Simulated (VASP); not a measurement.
Runs of VASP 6.6.1 on MgGeP2. It takes space group P-4m2 (No. 115, tetragonal). Conventional cell: a = 3.852 Å, b = 3.852 Å, c = 5.921 Å, α = 90.00°, β = 90.00°, γ = 90.00°. Mg (site symmetry -4m2) is surrounded by 4 P at 2.50 Å. P (site symmetry 2mm) has 2 Ge at 2.36 Å and 2 Mg at 2.50 Å as nearest neighbours. Ge (site symmetry -4m2) has 4 P at 2.36 Å as nearest neighbours. The cell was built by a generator and needn't be a form met in nature.

| level | cell | k mesh | smearing | exchange at q = 0 | grid for exact exchange (PRECFOCK) | screening parameter | mesh quality | gap on the mesh (eV) | pressure (GPa) | largest force (eV/Å) |
| --- | --- | --- | --- | --- | --- | --- | --- | --- | --- | --- |
| r2SCAN | as given | 4 × 4 × 4 | gaussian 0.01 eV | - | - | - | not flagged | 0.57 | (a) | 0.01 |
| HSE06 | as given | 4 × 4 × 2 | gaussian 0.01 eV | truncated | Normal | 0.2079 1/A | coarse | 1.06 | -0.2 | 0.07 |
| r2SCAN | basis.ecutrho_ratio = 8 | 4 × 4 × 4 | gaussian 0.01 eV | - | - | - | not flagged | 0.57 | (b) | 0.01 |
| r2SCAN | as given | 4 × 4 × 4 | fermi-dirac 0.2 eV | - | - | - | not flagged | 0.58 | 0.2 | (c) |

Alike in all rows: task single point; potentials or basis VASP PAW PBE potentials, release 64 (Mg, P, Ge_d); no spin polarisation; cutoff (eV) 520.

Q: Estimate the missing entries.

A: (a) 0.0; (b) -0.1; (c) 0.03.

Caveats: some runs use coarse meshes; the PAW data sets were made with another functional, which shifts forces and pressure a little.

A k mesh can miss the band edges, and the runs leave out spin-orbit coupling on Ge.

Wall time of the runs with 4 atoms in the input: r2SCAN single point (3 runs), 1.7 to 1.9 min each; HSE06 single point, 17 min. They ran on one MPI rank of Intel Xeon Platinum 8488C (Sapphire Rapids). Launch command: `mpirun -np 1 vasp_std > vasp.out`. This isn't a like-for-like benchmark. The hosts were shared with other jobs.
